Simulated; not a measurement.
# TiSe (Pm-3m): notebook

The runs below take TiSe through relaxation of cell and atoms, single point, with BLYP+D3(BJ), BLYP+D4, PBE.

Everything below comes from runs of the program. Logs are shortened: lines on timing, memory, paths and dates and some standing lists are left out, and cuts for length are marked.

### Step 1. The crystal as given

It takes space group Pm-3m (No. 221, cubic). The conventional cell has a = 3.204 Å, b = 3.204 Å, c = 3.204 Å, α = 90.00°, β = 90.00°, γ = 90.00°. Ti (site symmetry m-3m) is surrounded by 8 Se at 2.77 Å. Around Se (site symmetry m-3m) lie 8 Ti at 2.77 Å.

The cell was built by a generator and needn't be a form met in nature.

### Step 2. Relaxation of cell and atoms, BLYP+D3(BJ)

Contents of input.yaml:

```yaml
crystal:
  lattice:
    - [3.20359, 0.0, 0.0]
    - [0.0, 3.20359, 0.0]
    - [0.0, 0.0, 3.20359]
  atoms:
    - { symbol: Ti, position: [0.0, 0.0, 0.0] }
    - { symbol: Se, position: [0.5, 0.5, 0.5] }
hamiltonian:
  xc: blyp
  pseudopotentials: { kind: paw }
  dispersion: d3bj
kpoints:
  mp_grid: { grid: [8, 8, 8] }
scf:
  occupations: { method: fermi_dirac, width: 0.05 }
output:
  forces: true
  stress: true
  eigenvalues: true
relax:
  f_tol: 0.01
  max_steps: 40
  cell: { stress_tol: 0.05 }
```

Potentials or basis: built-in PAW.

The run is started by

```bash
$ dft run input.yaml --threads 2 --pin off --max-ram 5632MiB --backend cpu --events-out ev --progress --plain --runs-dir out
```

What it wrote:

```text
Warning: RAYON_NUM_THREADS=2 ignored (pool sized by the plan → 2); use --threads N
Engine: dft, x86_64-unknown-linux-gnu
Pseudopotentials: kind: paw
Pseudopotential: Ti, paw, valence charge 12, recommended cutoff 420 eV (normal), Ti.paw
Pseudopotential: Se, paw, valence charge 16, recommended cutoff 420 eV (normal), Se.paw
Functional definition: BLYP
  parameter beta = 0.0042
  parameter a = 0.04918
  parameter b = 0.132
  parameter c = 0.2533
  parameter d = 0.349
  exchange = b88_x(beta = beta)
  correlation = lyp_c(a = a, b = b, c = c, d = d)
Crystal: 2 atoms, lattice volume = 32.878 Å³
Basis set: ecut = 420 eV, 619 PW (Γ), exchange–correlation on 48×48×48 points (8 copies of the dense FFT grid, shifted against one another)
Bands: 18, of which v1, the nominal top of the filled ones, is band 14 counted from 1 (13 counted from 0)
Symmetry: 48 space group operations
Space group: Pm-3m (ITA 221), of the structure as read, at distance tolerance 3.2e-5 Å
k-points: 35 of 512
Non-local potential: Ti, projectors of the file, l = 0: 3, l = 1: 2, l = 2: 3, l = 3: 1
Non-local potential: Se, projectors of the file, l = 0: 2, l = 1: 2, l = 2: 3, l = 3: 1
PAW form: soft (Blöchl's): semilocal exchange-correlation on the pseudo side does not see the compensation charge
PAW frozen core: Ti, regenerated for the run's functional, and the local potential with it (the file was generated under x = pbe(κ = 0.804, μ = 0.2195149727645171), c = pbe(β = 0.06672455060314922))
PAW frozen core: Se, regenerated for the run's functional, and the local potential with it (the file was generated under x = pbe(κ = 0.804, μ = 0.2195149727645171), c = pbe(β = 0.06672455060314922))
PAW one-centre angular grid: Ti, 590 points (default); XC on 64 Gauss nodes
PAW one-centre angular grid: Se, 590 points (default); XC on 64 Gauss nodes
Initial density: superposition of atomic densities (neutral atoms: chi_scale 0, normalization atom), corrected by the library's trained network
Initial wavefunctions: pseudopotential atomic-orbital guess
Functional: x = b88, c = lyp
SCF iter   1: F=—  HF=-7990.093174 eV  |F-HF|=—  |Δ(HF+E_count)|=         —  Δρ=1.25e-2  dr2=4.30e-2  ethr=1.77e-3  ⟨swp⟩=5.2  Hψ=2575  notcnv=0
preconditioner: auto → none  [metal: Δε(μ)=0.081 eV  Ē_g=7.248 eV  σ=0.050 eV  W_gap=0.34  n_scr=6 (ndim 8)  ℏωp=20.5 eV  f_vac=0.000  D(μ)=0.65/eV (n_scr^D=0)  sad-step TF]
SCF iter   2: F=—  HF=-7990.086134 eV  |F-HF|=—  |Δ(HF+E_count)|=   7.04e-3  Δρ=7.41e-3  dr2=1.86e-2  ethr=1.54e-4  ⟨swp⟩=2.0  Hψ=1034  notcnv=0  defer=1
SCF iter   3: F=—  HF=-7990.082476 eV  |F-HF|=—  |Δ(HF+E_count)|=   3.66e-3  Δρ=8.18e-4  dr2=2.26e-4  ethr=6.63e-5  ⟨swp⟩=2.0  Hψ=935  notcnv=0  defer=1
SCF iter   4: F=—  HF=-7990.082440 eV  |F-HF|=—  |Δ(HF+E_count)|=   3.58e-5  Δρ=2.77e-4  dr2=1.12e-5  ethr=8.08e-7  ⟨swp⟩=2.0  Hψ=1085  notcnv=0  defer=1
SCF iter   5: F=—  HF=-7990.082467 eV  |F-HF|=—  |Δ(HF+E_count)|=   2.70e-5  Δρ=9.35e-5  dr2=2.35e-6  ethr=3.99e-8  ⟨swp⟩=2.0  Hψ=1085  notcnv=0  defer=1
SCF iter   6: F=-7990.082467 eV  HF=-7990.082467 eV  |F-HF|=1.57e-8  |Δ(HF+E_count)|=   4.86e-7  Δρ=1.14e-5  dr2=2.46e-8  ethr=3.57e-10  ⟨swp⟩=3.2  Hψ=2462  notcnv=0
[... 52 lines left out ...]
SCF iter   5: F=-7990.117540 eV  HF=-7990.117540 eV  |F-HF|=1.27e-11  |Δ(HF+E_count)|=  1.89e-10  Δρ=1.91e-7  dr2=3.62e-12  ethr=1.00e-12  ⟨swp⟩=2.0  Hψ=773  notcnv=0
SCF iter   6: F=-7990.117540 eV  HF=-7990.117540 eV  |F-HF|=9.09e-13  |Δ(HF+E_count)|=  1.55e-11  Δρ=4.21e-8  dr2=2.41e-13  ethr=1.00e-12  ⟨swp⟩=3.3  Hψ=2428  notcnv=0
SCF 5 converged in 6 iterations: F = -7990.117540 eV  dr2 = 2.41e-13
relax step   5: F+E_penalty+E_count = -7990.11754006 eV  Δ(F+E_penalty+E_count) = +4.000e-4 eV  max|allowed force component| = 6.574e-32 eV/Å  Δτ_max = 0.0000 Å  P = -0.010 GPa  Ω = 31.138 Å³  stress off target by 9.56e-3 GPa  SCF on the basis re-selected at this cell (its energy is not comparable with the rows above)  (6 SCF iters)
basis re-selected at this cell: Δ(F+E_penalty+E_count) = +4.000e-4 eV, ΔP = -0.000 GPa vs the last step (what re-selecting the basis moved, of the pressure what is left beyond the Pulay correction that the steps carried, after the strain that the cell walked since its last selection, with what the two solves' SCF thresholds leave and, on support functions, any second-order correction that the steps lacked; it is no measure of the basis error at this ecutwfc). This SCF's stress stands 9.56e-3 GPa from its target on what of the cell is left free (relax.cell.stress_tol is 5.00e-2 GPa) and its largest allowed force component is 6.57e-32 eV/Å (relax.f_tol is 1.00e-2 eV/Å): within both
SCF converged after 6 iterations
Free energy (F): -7990.117540 eV
Harris-Foulkes:  -7990.117540 eV  (|F-HF|=9.09e-13)
Internal energy: -7990.111828 eV  (E = F + TS)
E sigma→0 (E₀):  -7990.114684 eV
Entropy (-TS):   -0.005712 eV (-2.856 meV/atom)
Fermi energy:    16.744614 eV
--- Per-component energies (eV) ---
  E_band       = -390.127109
  E_kinetic    = 398.950467
  E_local      = -2597.679571  (includes V_loc(G=0)·N_el)
  E_nonlocal   = -589.174131
  E_hartree    = 1284.506037
  E_xc         = -201.517169
  E_vxc        = -219.598257  (∫ρ·V_xc dr)
  E_paw        = -2980.631777  (= ΣΔE_a)
  E_vpaw       = 48.362818  (= ΣTr[D̂ρ^β])
  E_aug_tail   = -0.000504  (compensation charges beyond the density's cutoff)
  E_ewald      = -3302.038550
  E_disp       = -2.804920  (pairwise vdW)
  E_core_change = 0.278289  (= ΣΔE_core)
  E_smearing   = -0.005712  (= −TS)
  E_closure    = 0.000000  (closes the sum)
  Σ components = -7990.117540   (vs F -7990.117540, Δ=0.00e0)
--- Forces (eV/Å), atoms counted from 1 ---
  atom   1  Ti     0.00000000     0.00000000     0.00000000
  atom   2  Se     0.00000000     0.00000000     0.00000000
  max |Σ_I F_I| component: 3.94e-31 eV/Å
--- Stress (GPa, compression-positive) ---
       -0.009563       0.000000       0.000000
        0.000000      -0.009563       0.000000
        0.000000       0.000000      -0.009563
  P = ⅓ Tr σ = -0.0096 GPa (-0.096 kbar)
--- Band table (eV; the first three rows and the last of 35) ---
  k-point 0: bands = ["-40.4485", "-31.7959", "-31.7959", "-31.7936", "-31.7936", "-31.7936", "-16.7378", "-16.7378", "-16.7378", "0.4857", "14.8272", "14.8272", "15.0858", "15.0858", "15.0858", "18.1378", "18.1378", "18.1378"]
  k-point 1: bands = ["-40.4460", "-31.7959", "-31.7948", "-31.7939", "-31.7939", "-31.7936", "-16.7678", "-16.7348", "-16.7348", "0.6634", "13.1156", "14.9043", "14.9043", "14.9333", "16.0554", "18.1664", "18.4501", "18.4501"]
  k-point 2: bands = ["-40.4398", "-31.7958", "-31.7947", "-31.7947", "-31.7935", "-31.7922", "-16.8396", "-16.7277", "-16.7277", "1.1455", "10.9941", "14.5395", "14.5395", "15.2114", "17.0834", "18.2366", "19.2113", "19.2113"]
  k-point 34: bands = ["-40.3979", "-31.7979", "-31.7979", "-31.7979", "-31.7843", "-31.7843", "-16.8725", "-16.8725", "-16.8725", "4.2396", "10.2787", "10.2787", "10.2787", "19.0529", "19.0529", "19.5204", "19.5204", "19.5204"]
--- Relaxed structure (4 steps of the walk, 4 accepted, 1 SCFs on fresh bases) ---
  F+E_penalty+E_count = -7990.11754006 eV   max|allowed force component| = 6.574e-32 eV/Å   (the final SCF, on the basis selected at the relaxed cell)
  cell:  # Å, volume = 31.1382 Å³
    - [3.146042479687388, 1.1716073828355684e-33, -3.4506244836937973e-34]
    - [1.3000027124613842e-33, 3.146042479687388, 6.419766481290786e-35]
    - [-2.1666711874356403e-34, 6.419766481290786e-35, 3.146042479687388]
  atoms:
    - { symbol: Ti, position: [5.009822169261324e-36, -6.262277711578257e-37, 3.131138855791064e-37] }
    - { symbol: Se, position: [0.5, 0.5, 0.5] }
```

Run time: 4.3 s. Hardware: 2 threads of Intel Xeon at 2.70GHz, shared host; peak memory 0.36 GiB.

What came out:

| Property | Result |
| --- | --- |
| Free energy | -7990.1175 eV |
| Relaxed volume | 15.57 Å³/atom |
| Relaxed cell | a = 3.146 Å, b = 3.146 Å, c = 3.146 Å, α = 90.00°, β = 90.00°, γ = 90.00° |
| Space group after relaxing (to 0.05 Å) | Pm-3m (No. 221) |
| Energy gained by relaxing | 17.5 meV/atom |
| Ionic steps | 5 |
| Pressure after relaxing | 0.0 GPa |
| Band gap on the k mesh | none (metal or under the smearing width) |

Step by step:
| step | energy change (eV) | largest force (eV/Å) | volume (Å³) |
| --- | --- | --- | --- |
| 1 | 0.0000 | 0.0000 | 32.88 |
| 2 | -0.0186 | 0.0000 | 30.01 |
| 3 | -0.0353 | 0.0000 | 31.24 |
| 4 | -0.0355 | 0.0000 | 31.14 |
| 5 | -0.0351 | 0.0000 | 31.14 |

Final structure:
```
Ti Se
1.0
     3.14604    0.00000    0.00000
     0.00000    3.14604    0.00000
     0.00000    0.00000    3.14604
Ti Se
1 1
Direct
  0.00000 0.00000 0.00000
  0.50000 0.50000 0.50000
```

Levels at points of the mesh, in eV from the Fermi level:
```csv
k point,band 11,band 12,band 13,band 14,band 15,band 16,band 17,band 18
"(0.00, 0.00, 0.00)",-1.92,-1.92,-1.66,-1.66,-1.66,1.39,1.39,1.39
"(0.00, 0.00, -0.50)",-8.12,-2.62,-2.62,-1.07,1.59,2.08,3.83,3.83
"(0.00, -0.50, -0.50)",-6.07,-6.07,-1.87,-0.01,0.28,0.28,1.12,2.25
"(-0.50, -0.50, -0.50)",-6.47,-6.47,-6.47,2.31,2.31,2.78,2.78,2.78
```

Caveat: the plane-wave basis is chosen anew once the cell has moved, so the energies of steps on either side of that aren't comparable; pairwise dispersion overbinds metals, which lowers pressure and volume; the PAW data sets come from PBE, with cores solved anew for the run's functional, which leaves a small shift of forces and pressure.

### Step 3. Relaxation of cell and atoms, BLYP+D4

Edit input.yaml of step 2 so:

```diff
@@ -11,3 +11,3 @@
   pseudopotentials: { kind: paw }
-  dispersion: d3bj
+  dispersion: d4
 kpoints:
```

Potentials or basis: built-in PAW.

The run is started by

```bash
$ dft run input.yaml --threads 2 --pin off --max-ram 5632MiB --backend cpu --events-out ev --progress --plain --runs-dir out
```

What it wrote:

```text
Warning: RAYON_NUM_THREADS=2 ignored (pool sized by the plan → 2); use --threads N
[... 12 set-up lines as earlier in the session ...]
Crystal: 2 atoms, lattice volume = 32.878 Å³
Basis set: ecut = 420 eV, 619 PW (Γ), exchange–correlation on 48×48×48 points (8 copies of the dense FFT grid, shifted against one another)
Bands: 18, of which v1, the nominal top of the filled ones, is band 14 counted from 1 (13 counted from 0)
[... 2 set-up lines as earlier in the session ...]
k-points: 35 of 512
[... 4 set-up lines as earlier in the session ...]
[... 78 lines left out ...]
  E_paw        = -2980.571397  (= ΣΔE_a)
  E_vpaw       = 48.390766  (= ΣTr[D̂ρ^β])
  E_aug_tail   = -0.000483  (compensation charges beyond the density's cutoff)
  E_ewald      = -3241.672808
  E_disp       = -1.431209  (pairwise vdW)
  E_core_change = 0.278289  (= ΣΔE_core)
  E_smearing   = -0.005570  (= −TS)
  E_closure    = 0.000000  (closes the sum)
  Σ components = -7988.863516   (vs F -7988.863516, Δ=0.00e0)
--- Forces (eV/Å), atoms counted from 1 ---
  atom   1  Ti     0.00000000     0.00000000    -0.00000000
  atom   2  Se    -0.00000000     0.00000000     0.00000000
  max |Σ_I F_I| component: 7.89e-31 eV/Å
--- Stress (GPa, compression-positive) ---
        0.000016      -0.000000       0.000000
       -0.000000       0.000016       0.000000
        0.000000       0.000000       0.000016
  P = ⅓ Tr σ = 0.0000 GPa (0.000 kbar)
--- Band table (eV; the first three rows and the last of 35) ---
  k-point 0: bands = ["-41.5875", "-32.7450", "-32.7450", "-32.7436", "-32.7436", "-32.7436", "-17.8786", "-17.8786", "-17.8786", "-0.1773", "13.9512", "13.9512", "14.0327", "14.0327", "14.0327", "16.9968", "16.9968", "16.9968"]
  k-point 1: bands = ["-41.5855", "-32.7450", "-32.7442", "-32.7438", "-32.7438", "-32.7436", "-17.9026", "-17.8762", "-17.8762", "-0.0150", "12.2082", "13.8755", "13.8755", "14.0483", "15.0255", "17.0227", "17.2783", "17.2783"]
  k-point 2: bands = ["-41.5808", "-32.7449", "-32.7444", "-32.7444", "-32.7435", "-32.7421", "-17.9602", "-17.8706", "-17.8706", "0.4231", "10.1674", "13.5553", "13.5553", "14.3012", "15.9818", "17.0864", "17.9716", "17.9716"]
  k-point 34: bands = ["-41.5484", "-32.7469", "-32.7469", "-32.7469", "-32.7359", "-32.7359", "-17.9894", "-17.9894", "-17.9894", "3.2148", "9.5777", "9.5777", "9.5777", "17.8106", "17.8106", "18.4094", "18.4094", "18.4094"]
--- Relaxed structure (3 steps of the walk, 3 accepted, 1 SCFs on fresh bases) ---
  F+E_penalty+E_count = -7988.86351606 eV   max|allowed force component| = 2.630e-31 eV/Å   (the final SCF, on the basis selected at the relaxed cell)
  cell:  # Å, volume = 32.9104 Å³
    - [3.2046274139209956, 1.0432120532097527e-34, 1.2037062152420224e-35]
    - [1.0432120532097527e-34, 3.2046274139209956, 8.024708101613482e-36]
    - [2.0061770254033708e-35, 8.024708101613482e-36, 3.2046274139209956]
  atoms:
    - { symbol: Ti, position: [-9.784808924340401e-38, 9.784808924731967e-39, -4.8924044617430374e-39] }
    - { symbol: Se, position: [0.5, 0.5, 0.5] }
```

Run time: 4 s. Hardware: 2 threads of Intel Xeon at 2.70GHz, shared host; peak memory 0.36 GiB.

Results:

```yaml
Free_energy: -7988.8635 eV
Relaxed_volume: 16.46 Å³/atom
Relaxed_cell: a = 3.205 Å, b = 3.205 Å, c = 3.205 Å, α = 90.00°, β = 90.00°, γ = 90.00°
Space_group_after_relaxing_to_0.05_Å: Pm-3m (No. 221)
Energy_gained_by_relaxing: 0.0 meV/atom
Ionic_steps: 4
Pressure_after_relaxing: 0.0 GPa
Band_gap_on_the_k_mesh: none (metal or under the smearing width)
```

Final structure:
```xyz
2
Lattice="3.2046 0.0000 0.0000 0.0000 3.2046 0.0000 0.0000 0.0000 3.2046" Properties=species:S:1:pos:R:3 pbc="T T T"
Ti    0.0000    0.0000    0.0000
Se    1.6023    1.6023    1.6023
```

Caveat: the plane-wave basis is chosen anew once the cell has moved, so the energies of steps on either side of that aren't comparable; pairwise dispersion overbinds metals, which lowers pressure and volume; the PAW data sets come from PBE, with cores solved anew for the run's functional, which leaves a small shift of forces and pressure.

### Step 4. Single point, PBE

Contents of input.yaml:

```yaml
crystal:
  lattice:
    - [3.20359, 0.0, 0.0]
    - [0.0, 3.20359, 0.0]
    - [0.0, 0.0, 3.20359]
  atoms:
    - { symbol: Ti, position: [0.0, 0.0, 0.0] }
    - { symbol: Se, position: [0.5, 0.5, 0.5] }
hamiltonian:
  xc: pbe
  pseudopotentials: { kind: paw }
kpoints:
  mp_grid: { grid: [8, 8, 8] }
scf:
  occupations: { method: gaussian, width: 0.029 }
output:
  forces: true
  stress: true
  eigenvalues: true
```

The run is started by

```bash
$ dft run input.yaml --threads 2 --pin off --max-ram 5632MiB --backend cpu --events-out ev --progress --plain --runs-dir out
```

Run time: 0.86 s. Hardware: 2 threads of Intel Xeon at 2.70GHz, shared host; peak memory 0.34 GiB.

Results (log left out):

| Quantity | Value |
| --- | --- |
| Free energy | -7970.4493 eV |
| Pressure | 0.0 GPa |
| Band gap on the k mesh | none (metal or under the smearing width) |

Levels at points of the mesh, in eV from the Fermi level:
```
              k point  band 10  band 11  band 12  band 13  band 14  band 15  band 16  band 17  band 18
   (0.00, 0.00, 0.00)   -15.90    -1.81    -1.81    -1.67    -1.67    -1.67     1.33     1.33     1.33
  (0.00, 0.00, -0.50)   -14.44    -7.94    -2.51    -2.51    -0.97     1.51     2.03     3.58     3.58
 (0.00, -0.50, -0.50)   -13.70    -5.97    -5.97    -1.85    -0.04     0.27     0.27     0.96     2.19
(-0.50, -0.50, -0.50)   -12.36    -6.23    -6.23    -6.23     2.25     2.25     2.41     2.41     2.41
```

(Continued in part 2 of 2.)
